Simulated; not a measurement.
# Pb2O: balancing the decomposition

Level of theory: DFT PBE, scalar-relativistic, plane waves, PAW. All cells share a 420 eV cutoff and Γ-centred k meshes spaced at most about 0.3 Å⁻¹ (about 0.25 or finer for metals, 2π included). No spin polarisation.

The zero of energy is the elements' standard structures at the same level (O₂ as a molecule); no fitted shifts are applied.

These are static total energies at zero pressure. Weakly bound directions are ill-defined at this level, which has no dispersion term (PbO P4/nmm). Spin–orbit coupling, which can matter for Pb, is left out.

A trial structure of Pb2O (reached from: Pb2O type (Pn-3m) distorted into a subgroup, changed on relaxing; relaxed: space group Pn-3m (No. 224), a = 5.476 Å) has a formation energy of -0.386 eV/atom. At its composition the lowest mixture among the elements and 5 reference phases computed alike (others may be missing) consists of these:

| phase | source | ΔE_f (eV/atom) |
| --- | --- | --- |
| Pb (solid) | element | -0.007 |
| PbO (P4/nmm) | COD | -1.096 |

The lowest database cell of Pb (-0.007) lies slightly below the reference, hence the non-zero entry.

Problem. Write the balanced decomposition and find its energy per atom, per formula unit and per mole of formula units.

Solution. Balancing Pb and O gives Pb2O → Pb + PbO. The left side holds 3 atoms, and the products take 1/3 (Pb) and 2/3 (PbO) of them. The mixture therefore lies at 1/3 × (-0.007) + 2/3 × (-1.096) = -0.733 eV/atom. The reaction energy is -0.733 − (-0.386) = -0.347 eV/atom. Times 3 atoms that is -1.041 eV per Pb2O, and times 96.485 it is -100 kJ per mole of Pb2O. Decomposition is downhill, so the trial structure is unstable against this mixture.
